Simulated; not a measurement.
SiSe$_{2}$: from a first guess to the relaxed fluorite type

First guess:

```yaml
crystal:
  lattice:
    - [0.00000, 2.70846, 2.70846]
    - [2.70846, 0.00000, 2.70846]
    - [2.70846, 2.70846, 0.00000]
  atoms:
    - { symbol: Si, position: [0.00000, 0.00000, 0.00000] }
    - { symbol: Se, position: [0.25000, 0.25000, 0.25000] }
    - { symbol: Se, position: [0.75000, 0.75000, 0.75000] }
```

These are results of DFT, PBE, PAW with the program's default frozen-core files, scalar-relativistic, not measurements.

Cell and atoms relax within the symmetry of the start on a 11×11×11 k mesh with 0.03 eV Fermi–Dirac smearing.

The start is built from a prototype, known or not as a phase of this compound; the cutoff is 420 eV.

(1) What is the pressure of the first guess?

(2) What does it relax to?

(3) How much energy does the relaxation release?

Results:

(1) 79.3 GPa.

(2) a = 6.369 Å, b = 6.369 Å, c = 6.369 Å, α = 90.00°, β = 90.00°, γ = 90.00° (conventional cell), 21.53 Å³ per atom:
```xyz
3
Lattice="0.0000 3.1846 3.1846 3.1846 0.0000 3.1846 3.1846 3.1846 0.0000" Properties=species:S:1:pos:R:3 pbc="T T T"
Si    0.0000    0.0000    0.0000
Se    1.5923    1.5923    1.5923
Se    4.7769    4.7769    4.7769
```

(3) 1333 meV/atom.

Time and hardware: the run behind this (3 atoms in its input) took 10 s of wall time on one thread (processor not recorded). The program was a development build.
